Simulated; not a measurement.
# YbSn (CuAu type): zero-pressure volume and bulk modulus with PBEsol

The task here is to estimate one member of a computed series from the others.

Program: an electronic-structure code. Level of theory: DFT PBEsol, scalar-relativistic, plane waves, PAW. These are calculated values, not measurements.

1 further run of the same task is left out (it didn't finish).

### Starting point

Symmetry: P4/mmm, No. 123, tetragonal system. Conventional cell: a = 3.456 Å, b = 3.456 Å, c = 4.530 Å, α = 90.00°, β = 90.00°, γ = 90.00°. Yb (site symmetry 4/mmm) has 8 Sn at 3.33 Å and 4 Yb at 3.46 Å as nearest neighbours. Around Sn (site symmetry 4/mmm) lie 8 Yb at 3.33 Å and 4 Sn at 3.46 Å.

Coordinates:

```xyz
2
Lattice="3.4564 0.0000 0.0000 0.0000 3.4564 0.0000 0.0000 0.0000 4.5304" Properties=species:S:1:pos:R:3 pbc="T T T"
Yb    0.0000    0.0000    0.0000
Sn    1.7282    1.7282    2.2652
```

At PBE, an earlier run found -0.24 GPa for this cell of 27.062 Å³/atom (8×8×6 mesh), a metal on this mesh.

The first run:

The input, input.yaml:

```yaml
crystal:
  lattice:
    - [3.4564176509, 0.0, 0.0]
    - [0.0, 3.4564176509, 0.0]
    - [0.0, 0.0, 4.5303759923]
  atoms:
    - { symbol: Yb, position: [0.0, 0.0, 0.0] }
    - { symbol: Sn, position: [0.5, 0.5, 0.5] }
basis:
  ecutwfc: 420
  ecutrho_ratio: 4
kpoints:
  mp_grid: { grid: [8, 8, 6] }
hamiltonian:
  xc: pbesol
scf:
  occupations: { method: gaussian, width: 0.05 }
output:
  forces: true
  stress: true
  eigenvalues: true
relax:
  f_tol: 0.02
  max_steps: 40
  cell: { stress_tol: 0.2, fix: [volume] }
```

The run is started by

```
$ dft run input.yaml --threads 4 --pin off --max-ram 6144MiB --backend cpu --events-out ev --progress --plain --runs-dir out
```

Among the steps run: At the given cell; Stepping to 26.506 Å³/atom; Stepping to 25.343 Å³/atom; Stepping to 25.356 Å³/atom; Volume × 0.98 of the new zero; Volume × 1.02 of the new zero; Volume × 0.96 of the new zero; Volume × 1.04 of the new zero.

One table of the session follows, with a row left open; its other results are not shown here.

It belongs to the step «Energy and pressure against volume». 

| volume (Å³/atom) | energy (meV/atom) | pressure (GPa) |
| --- | --- | --- |
| 24.342 | 7.39 | 2.41 |
| 24.849 | ? | ? |
| 25.356 | 0.00 | -0.01 |
| 25.863 | 1.71 | -1.04 |
| 26.370 | 6.52 | -1.97 |

**Question.** Estimate the row for volume (Å³/atom) = 24.849.

Worked estimate for «energy (meV/atom)». A straight line through the neighbours (24.342, 7.39) and (25.356, 0.00) gives 7.39 + (0.00 − 7.39) × (24.849 − 24.342) / (25.356 − 24.342) = 3.69; a parabola fitted to 3 rows on both sides gives 1.89.

The run gave: energy (meV/atom): 1.78; pressure (GPa): 1.15. In «energy (meV/atom)» the line misses by +1.91 and the parabola by +0.11.

Wall-clock times with 2 atoms in the input, where recorded: PBEsol fixed-volume relaxation (8 runs), 2.9 to 4.1 s each; PBE fixed-volume relaxation, 3.2 s. They ran on 4 threads of Arm Neoverse V1. This isn't a like-for-like benchmark. The hosts were shared, and the program was a development build.
